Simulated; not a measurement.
An input:

```yaml
crystal:
  lattice:
    - [2.9247191674, 0.0, 0.0]
    - [-1.4623595837, 2.5328810979, 0.0]
    - [0.0, 0.0, 4.6260721963]
  atoms:
    - { symbol: Ga, position: [0.3333333333, 0.6666666667, 0.25] }
    - { symbol: Ga, position: [0.6666666667, 0.3333333333, 0.75] }
hamiltonian:
  xc: pbesol
  pseudopotentials:
    kind: paw
    paw:
      Ga: "pseudopotentials/Ga.paw"
basis:
  ecutwfc: 420
  fft_grid_basis: typed
kpoints:
  mp_grid: { grid: [14, 14, 8], shift: [0, 0, 0] }
magnetization:
  spin_polarized: false
scf:
  occupations: { method: fermi_dirac, width: 0.1 }
  lower_state_search: "off"
output:
  stress: true
```

and its output:

```
Warning: the record states the generating functional pbe (its physics header spells it `PBE`), which answers neither for hamiltonian.xc's functional nor for the pbesol family's — results may be inconsistent (PPs are generated against a specific XC)
Engine: dft, aarch64-unknown-linux-gnu
Pseudopotentials: kind: paw
Pseudopotential: Ga, paw, valence charge 13, recommended cutoff 420 eV (normal) 
Functional definition: PBEsol
  exchange = pbesol_x
  correlation = pbesol_c
Crystal: 2 atoms, lattice volume = 34.270 Å³
Basis set: ecut = 420 eV, 687 PW (Γ)
Bands: 17, of which v1, the nominal top of the filled ones, is band 13 counted from 1 (12 counted from 0)
Symmetry: 24 space group operations
Space group: P63/mmc (ITA 194), of the structure as read, at distance tolerance 3.2e-5 Å
k-points: 120 of 1568
Non-local potential: Ga, projectors of the file, l = 0: 2, l = 1: 2, l = 2: 3, l = 3: 1
PAW form: soft (Blöchl's): semilocal exchange-correlation on the pseudo side does not see the compensation charge
PAW frozen core: Ga, regenerated for the run's functional, and the local potential with it (the file was generated under x = pbe(κ = 0.804, μ = 0.2195149727645171), c = pbe(β = 0.06672455060314922))
PAW one-centre angular grid: Ga, 590 points (default); XC on 64 Gauss nodes
Initial density: superposition of atomic densities (neutral atoms: chi_scale 0, normalization atom), corrected by the library's trained network
Initial wavefunctions: pseudopotential atomic-orbital guess
Functional: x = pbesol(κ = 0.804, μ = 0.12345679012345678), c = pbesol(β = 0.046)
SCF iter   1: F=—  HF=-7486.335824 eV  |F-HF|=—  |Δ(HF+E_count)|=         —  Δρ=2.37e-3  dr2=1.20e-3  ethr=1.77e-3  ⟨swp⟩=5.0  Hψ=9418  notcnv=0
SCF iter   2: F=—  HF=-7486.334676 eV  |F-HF|=—  |Δ(HF+E_count)|=   1.15e-3  Δρ=1.21e-3  dr2=4.07e-4  ethr=4.60e-6  ⟨swp⟩=2.1  Hψ=4299  notcnv=0
SCF iter   3: F=—  HF=-7486.334588 eV  |F-HF|=—  |Δ(HF+E_count)|=   8.74e-5  Δρ=2.97e-4  dr2=2.29e-5  ethr=1.57e-6  ⟨swp⟩=1.2  Hψ=2107  notcnv=0
SCF iter   4: F=—  HF=-7486.334589 eV  |F-HF|=—  |Δ(HF+E_count)|=   5.54e-7  Δρ=2.70e-5  dr2=6.77e-8  ethr=8.79e-8  ⟨swp⟩=2.1  Hψ=2527  notcnv=0
iter 5 did not close the SCF: its close was put off for the readings that it lacked (scf_convergence_deferred on its scf_iter line)
SCF iter   5: F=-7486.334589 eV  HF=-7486.334589 eV  |F-HF|=1.15e-9  |Δ(HF+E_count)|=   2.36e-7  Δρ=4.03e-6  dr2=1.85e-9  ethr=2.60e-10  ⟨swp⟩=2.0  Hψ=3622  notcnv=0
SCF iter   6: F=-7486.334589 eV  HF=-7486.334589 eV  |F-HF|=6.46e-11  |Δ(HF+E_count)|=   1.42e-9  Δρ=6.21e-7  dr2=6.27e-11  ethr=7.12e-12  ⟨swp⟩=1.1  Hψ=6293  notcnv=0
SCF 1 converged in 6 iterations: F = -7486.334589 eV  dr2 = 6.27e-11
SCF converged after 6 iterations
Free energy (F): -7486.334589 eV
Harris-Foulkes:  -7486.334589 eV  (|F-HF|=6.46e-11)
Internal energy: -7486.306522 eV  (E = F + TS)
E sigma→0 (E₀):  -7486.320556 eV
Entropy (-TS):   -0.028067 eV (-14.034 meV/atom)
Fermi energy:    10.955057 eV
--- Per-component energies (eV) ---
  E_band       = -41.148933
  E_kinetic    = 231.573908
  E_local      = -3428.449024  (includes V_loc(G=0)·N_el)
  E_nonlocal   = 846.740457
  E_hartree    = 1618.944820
  E_xc         = -138.988927
  E_vxc        = -118.310018  (∫ρ·V_xc dr)
  E_paw        = -3892.008674  (= ΣΔE_a)
  E_vpaw       = -810.594274  (= ΣTr[D̂ρ^β])
  E_aug_tail   = -0.000263  (compensation charges beyond the density's cutoff)
  E_ewald      = -2725.844775
  E_core_change = 1.725956  (= ΣΔE_core)
  E_smearing   = -0.028067  (= −TS)
  E_closure    = -0.000000  (closes the sum)
  Σ components = -7486.334589   (vs F -7486.334589, Δ=0.00e0)
--- Stress (GPa, compression-positive) ---
        2.667283      -0.000000       0.000000
       -0.000000       2.667283       0.000000
        0.000000       0.000000       3.314517
  P = ⅓ Tr σ = 2.8830 GPa (28.830 kbar)
```

Run time: the PBEsol equation of state behind this (2 atoms in its input) needed 1.9 s of wall time on 2 threads (processor not recorded). The program was a development build.
